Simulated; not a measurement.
Theory: DFT PBE, scalar-relativistic, plane waves, PAW. All cells share a 420 eV cutoff and Γ-centred k meshes spaced about 0.3 Å⁻¹ or finer (0.25 for metals, 2π included). No spin polarisation.

These are static total energies at zero pressure.

Compare these two cells of Ta5AlB2, each relaxed at this level.

1.

```xyz
8
Lattice="3.8193 0.0000 0.0000 0.0000 3.8193 0.0000 0.0000 0.0000 8.2058" Properties=species:S:1:pos:R:3 pbc="T T T"
Ta    0.0000    1.9097    1.9504
Ta    1.9097    0.0000    1.9504
Ta    0.0000    1.9097    6.2553
Ta    1.9097    0.0000    6.2553
Ta    1.9097    1.9097    4.1029
Al    1.9097    1.9097    0.0000
B     0.0000    0.0000    4.1029
B     0.0000    0.0000    0.0000
```

2.

```xyz
8
Lattice="5.8068 0.0000 0.0000 0.0000 5.8068 0.0000 0.0000 0.0000 3.5342" Properties=species:S:1:pos:R:3 pbc="T T T"
Ta    1.4762    1.4762    1.7671
Ta    4.3307    4.3307    1.7671
Ta    4.3307    1.4762    1.7671
Ta    1.4762    4.3307    1.7671
Ta    0.0000    0.0000    0.0000
Al    2.9034    2.9034    0.0000
B     2.9034    0.0000    0.0000
B     0.0000    2.9034    0.0000
```

Task: Which arrangement of the elements on these sites is preferred, and by what margin?

Result: Cell 2 is lower, by 19 meV/atom. The two share one framework of sites and differ in which element sits where. Cell 1 has space group P4/mmm (No. 123), 15.0 Å³/atom and no gap on its mesh; cell 2 has space group P4/mmm (No. 123), 14.9 Å³/atom and no gap. The shortest distance is 2.70 Å (Al–B, Ta–B and Ta–Ta) in cell 1 and 2.68 Å (Ta–Al) in cell 2. Even the lower one lies +0.25 eV/atom against the reference forms of the elements (uncorrected), so neither is stable at this level. In cell 1, around Ta on a site of symmetry 2mm lie 4 Ta at 2.70 Å, 2 Al at 2.73 Å, 4 B at 2.73–2.88 Å and 2 Ta at 2.88 Å; around Al lie 4 B at 2.70 Å and 8 Ta at 2.73 Å; B on its first site has 4 Ta at 2.70 Å and 8 Ta at 2.88 Å; 2 more sites not described. In cell 2, Ta on a site of symmetry m2m has 2 Al at 2.68 Å, 4 B at 2.71 Å, 6 Ta at 2.74–2.95 Å and 2 Ta at 3.53 Å; Al has 8 Ta at 2.68 Å and 4 B at 2.90 Å; B is surrounded by 8 Ta at 2.71 Å, 2 Al at 2.90 Å and 2 Ta at 2.90 Å; 1 more site not described. Both come from invented guesses. The lowest form computed isn't among them: it has space group I4/mmm (No. 139), 14.8 Å³/atom and lies 275 meV/atom below the best shown.

The k mesh leaves some 4 meV/atom of noise in the energy of each metallic cell. These runs have no spin–orbit coupling, which can matter for Ta.

Wall-clock times, where recorded: PBE cell relaxation (6 runs, 8 atoms), 31 s to 1.7 min each on one thread; PBE phonon run, 23 min on 3 threads. They ran on Intel Xeon 6975P-C (Granite Rapids). Launch command of the longest: `dft run input.yaml --threads 3 --pin off --max-ram 7680MiB --backend cpu --events-out ev --progress --plain --runs-dir out`. The times give a sense of scale, and aren't a controlled comparison. The hosts were shared, and the program was a development build.
